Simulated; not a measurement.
**Two states of NbCrF6**

```
CELL_PARAMETERS angstrom
-0.05909 5.54317 0.18008
5.43942 -0.05909 0.16849
2.56163 2.60466 -4.22399
ATOMIC_POSITIONS crystal
Nb 0.00112 0.01383 0.98500
Cr 0.48363 0.51114 0.01042
F 0.21431 0.23558 0.00304
F 0.27758 0.75110 0.98023
F 0.74921 0.74675 0.98634
F 0.74846 0.23812 0.00221
F 0.22536 0.19145 0.55131
F 0.78231 0.76978 0.45894
```

The numbers come from plane-wave PAW DFT: r2SCAN, with U = 6.98 eV and J = 0.64 eV on Cr d (all-electron-ortho-atomic projectors), 500 eV, 4×4×4 (shifted by 0, 0.5, 0.5 steps) k points, fermi-dirac occupations (width 0.1 eV). Nothing was relaxed.

State A: Nb1 up, Cr2 up (collinear spin). State B: Nb1 down, Cr2 up (collinear spin).

Q: Compare the two self-consistent states.

A: State B is lower by 1.9 meV an atom at zero smearing.

| state | free energy (meV/atom) | largest moment in a small sphere (μB) | net moment (μB/cell) | gap on mesh (eV) | pressure (GPa) | largest force (eV/Å) |
| --- | --- | --- | --- | --- | --- | --- |
| A | 2.0 | 2.84 | 5.00 | 0.63 | 11.5 | 6.88 |
| B | 0.0 | 2.84 | 3.00 | 0.55 | 11.4 | 6.92 |

Origin: a strained cell with displaced atoms, so it need not be a known compound. Caveats: an odd or shifted mesh can miss the band edges, so this level's true gap may be smaller; atoms or cell far from equilibrium.

Timing: of two timed runs behind this (inputs of 8 atoms), the shorter needed 99 s of wall time and the longer 2 min, on one thread (processor not recorded). The program was a development build.
